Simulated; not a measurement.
# What DFT gives for TiNi

```
Ni Ti
1.0
     2.93437    2.93437    0.00000
     0.00000    2.93437    2.93437
     2.93437    0.00000    2.93437
Ni Ti
2 2
Cartesian
  1.4672 1.4672 1.4672
  4.4016 4.4016 4.4016
  0.0000 0.0000 0.0000
  2.9344 2.9344 2.9344
```

Method: PBE, spin-orbit coupling; PAW, plane waves to 420 eV, 10×10×10 Γ-centred mesh, fermi-dirac occupations (width 0.1 eV), atoms fixed.

The state carries no moments; the state need not be the lowest.

**Stress.** The pressure is 14.7 GPa (compression positive), so with the atoms held at these fractions the cell would first expand.
**Electronic structure.** It is a metal, with about 5 states/eV a cell as the mean within 0.25 eV of the Fermi level, mostly Ti d (62 %) and Ni d (28 %).
**Forces.** The forces vanish by the symmetry of the sites.
**Formation energy.** -0.32 eV an atom against the elements' usual phases (free molecules for gases, crystals otherwise, with no correction for O₂ or N₂), so it is bound against them; other compounds may still compete. Relaxing would lower it.

Origin: a known structure type with other elements, at an estimated volume, so it need not be a known compound. Caveats: the SCF threshold is loose for a stress.

The run behind this (4 atoms in its input) took 2.5 min of wall time on 2 threads (processor not recorded). The program was a development build.
